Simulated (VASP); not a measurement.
Input of a VASP 6.6.1 run:

INCAR

```
SYSTEM = GaP
ALGO     = Fast           ! electronic algorithm
EDIFF    = 1E-6           ! SCF threshold, eV
ENCUT    = 520            ! plane-wave cutoff, eV
ISIF     = 2              ! what is computed and relaxed
ISMEAR   = 0              ! smearing method
LASPH    = .True.         ! aspherical terms in the spheres
LCHARG   = .True.         ! write CHGCAR
LELF     = .True.         ! ELF
LREAL    = Auto         
LVHAR    = .True.       
LWAVE    = .False.        ! write WAVECAR
NBANDS   = 96             ! bands
NELM     = 100            ! most SCF steps
PREC     = Accurate       ! precision mode
SIGMA    = 0.03           ! smearing width, eV
```

File KPOINTS:

```
k-points
0
Gamma
  9 9 1
  0 0 0
```

File POSCAR:

```
GaP
1.0
    3.8123439150     -0.0000000286      0.0000000000
   -1.9061719327      3.3015866927      0.0000000000
    0.0000000000      0.0000000000     27.9989503576
Ga P
9 9
Direct
    0.0000000000      0.0000000000     -0.0000123884
    0.3333333333      0.6666666667      0.1110987228
    0.6666666667      0.3333333333      0.2222098339
    0.0000000000      0.0000000000      0.3333209450
    0.3333333333      0.6666666667      0.4444320561
    0.6666666667      0.3333333333      0.5555431672
    0.0000000000      0.0000000000      0.6666542783
    0.3333333333      0.6666666667      0.7777653894
    0.6666666667      0.3333333333      0.8888765005
    0.0000000000      0.0000000000      0.0833455851
    0.3333333333      0.6666666667      0.1944566962
    0.6666666667      0.3333333333      0.3055678073
    0.0000000000      0.0000000000      0.4166789184
    0.3333333333      0.6666666667      0.5277900295
    0.6666666667      0.3333333333      0.6389011407
    0.0000000000      0.0000000000      0.7500122518
    0.3333333333      0.6666666667      0.8611233629
    0.6666666667      0.3333333333      0.9722344740
```

Potentials or basis: VASP PAW LDA potentials, release 64 (Ga_d, P).

The run is started by

```bash
$ cat potpaw_LDA.64/Ga_d/POTCAR potpaw_LDA.64/P/POTCAR > POTCAR
$ mpirun -np 1 vasp_std > vasp.out
```

(1) What does it give for the pressure?

(2) What does it give for the band gap on the k mesh?

Results:

(1) 0.1 GPa.

(2) 1.45 eV.

Timing: the LDA single point behind this (18 atoms in its input) took 8.6 min (wall time) on one MPI rank of Intel Xeon 6975P-C (Granite Rapids). The host was shared with other jobs.
